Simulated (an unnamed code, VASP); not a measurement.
One calculation of Mn, two programs

```
Mn
1.0
     3.69340    0.00000    0.00000
    -1.84670    3.19857    0.00000
     0.00000    0.00000    4.39659
Mn
4
Direct
  0.00000 0.00000 0.25000
  0.00000 0.00000 0.75000
  0.33333 0.66667 0.75000
  0.66667 0.33333 0.25000
```

Alike in both runs: functional PBE; k mesh 9 × 9 × 2; occupations gaussian, width 0.1 eV; no spin polarisation.

The unnamed code relaxed the structure, and its values are those at the end. VASP's run is a single point on that final structure, the one shown.

|  | VASP | unnamed code |
| --- | --- | --- |
| version | VASP 6.6.1 | unnamed code |
| potentials or method | VASP PAW PBE potentials, release 64 (Mn_pv) | scalar-relativistic, plane waves, PAW |
| plane-wave cutoff (eV) | 520 | 420 |
| valence electrons in the cell | 52 | 60 |

```csv
,VASP,unnamed code,unnamed code less VASP
gap on the k mesh at the Fermi level (eV),none,none,-
pressure (GPa),0.8,0.1,-0.69
```

A gap of «none» marks a metal or a gap that the smearing closes. The functional is the same, so the differences come from potentials, cutoffs and numerics. The two sets of potentials don't hold the same shells in valence.

Caveats: the k mesh is coarse (spacing up to 0.71 Å⁻¹), so the values aren't converged; the run has no spin polarisation. Spin polarisation is off, so any magnetic state and its effect on volume and gap are missing.
